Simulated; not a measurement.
## Structure search for Ca5SiN2

Level of theory: DFT PBE, scalar-relativistic, plane waves, PAW. Settings: cutoff 420 eV, Γ-centred meshes spaced at most about 0.3 Å⁻¹, and about 0.25 Å⁻¹ or finer for metals (2π included), Gaussian smearing. No spin polarisation.

The zero of energy is the elements' standard structures at the same level (N₂ as a molecule); no fitted shifts are applied.

Temperature and zero-point effects are left out. Only the structures computed here compete, so a lower one can exist. Kohn–Sham gaps at this level usually fall short of measured ones. A magnetic state wasn't ruled out in cells without spin, among them Cmmm.

Invented guesses were relaxed alike, and ends that match in structure were merged. ΔE counts from the first row. Coordination counts Ca or Si atoms around N (for each partner element, those within 1.25 times its shortest distance or 1.15 times the sum of covalent radii, where it is the nearest in units of that sum or under 1.3). The ends were matched against large subsets of the Crystallography Open Database and the Materials Project, so a missing match doesn't prove that a structure is unreported.

```csv
#,reached from,type and space group,atoms,Å³/atom,coordination,ΔE (meV/atom),gap on mesh (eV),in databases
1,a cell proposed by chemical analogy,Cmmm (No. 65),8,21.8,N 6,0,0.00,no match
2,a cell proposed by chemical analogy,I4/mcm (No. 140),16,20.3,N 8,68,0.09,no match
3,ZrAl5Ni2 type (I4/mmm),I4/mmm (No. 139),8,22.2,N 5,142,0.43,no match
```

The lowest: Space group Cmmm (No. 65), orthorhombic, a = 4.893 Å, b = 14.635 Å, c = 4.871 Å. Around Ca on a site of symmetry mmm lie 2 N at 2.41 Å, 4 Ca at 3.17 Å and 4 Si at 3.45 Å; Ca on a site of symmetry m2m has 3 N at 2.42–2.45 Å, 8 Ca at 3.40–3.48 Å and 2 Si at 3.48 Å; Ca on a second site of symmetry m2m has 2 N at 2.47 Å, 2 Ca at 3.17 Å and 2 Si at 3.17 Å; Si has 4 Ca at 3.17 Å and 8 Ca at 3.45–3.48 Å; N has 6 Ca at 2.41–2.47 Å. Its energy over the elements is −0.65 eV/atom. Whether it is stable depends on the other phases of the system, which aren't compared here. An observed structure of this formula, if there is one, may be missing.

```
CELL_PARAMETERS angstrom
2.44631 -7.31732 0.00000
2.44631 7.31732 0.00000
0.00000 0.00000 4.87111
ATOMIC_POSITIONS crystal
Ca 0.00000 0.00000 0.00000
Ca 0.33054 0.66946 0.00000
Ca 0.66946 0.33054 0.00000
Ca 0.13827 0.86173 0.50000
Ca 0.86173 0.13827 0.50000
Si 0.50000 0.50000 0.50000
N 0.83502 0.16498 0.00000
N 0.16498 0.83502 0.00000
```

The second: Space group I4/mcm (No. 140), tetragonal, a = 7.014 Å, c = 13.190 Å. Ca on a site of symmetry m has 1 N at 2.34 Å, 2 N at 2.79 Å, 4 Ca at 3.09–3.18 Å and 2 Si at 3.15 Å; Ca on a site of symmetry 4/m has 4 N at 2.61 Å, 8 Ca at 3.09 Å and 2 Si at 3.30 Å; Si is surrounded by 10 Ca at 3.15–3.30 Å; N has 2 Ca at 2.34 Å, 2 Ca at 2.61 Å and 4 Ca at 2.79 Å. Counting Ca or Si atoms around N, the first has N 6 and the second has N 8. Cells relaxed within their symmetry can be saddle points.

```xyz
16
Lattice="-3.5069 3.5069 6.5948 3.5069 -3.5069 6.5948 3.5069 3.5069 -6.5948" Properties=species:S:1:pos:R:3 pbc="T T T"
Ca    2.4044   -1.1025    8.1824
Ca    1.1025    4.6094    1.5877
Ca    1.1025    4.6094   -1.5877
Ca    2.4044   -1.1025    5.0071
Ca    2.4044    1.1025    1.5877
Ca    1.1025    2.4044    5.0071
Ca    2.4044    1.1025   -1.5877
Ca    1.1025    2.4044    8.1824
Ca    0.0000    0.0000    0.0000
Ca    0.0000    0.0000    6.5948
Si    0.0000    0.0000    9.8922
Si    0.0000    0.0000    3.2974
N     2.3189    1.1880    6.5948
N     1.1880    2.3189    0.0000
N     4.6949    1.1880    0.0000
N    -1.1880    2.3189    6.5948
```

Some types were kept out of the candidates beforehand, so the set may lack a known form.
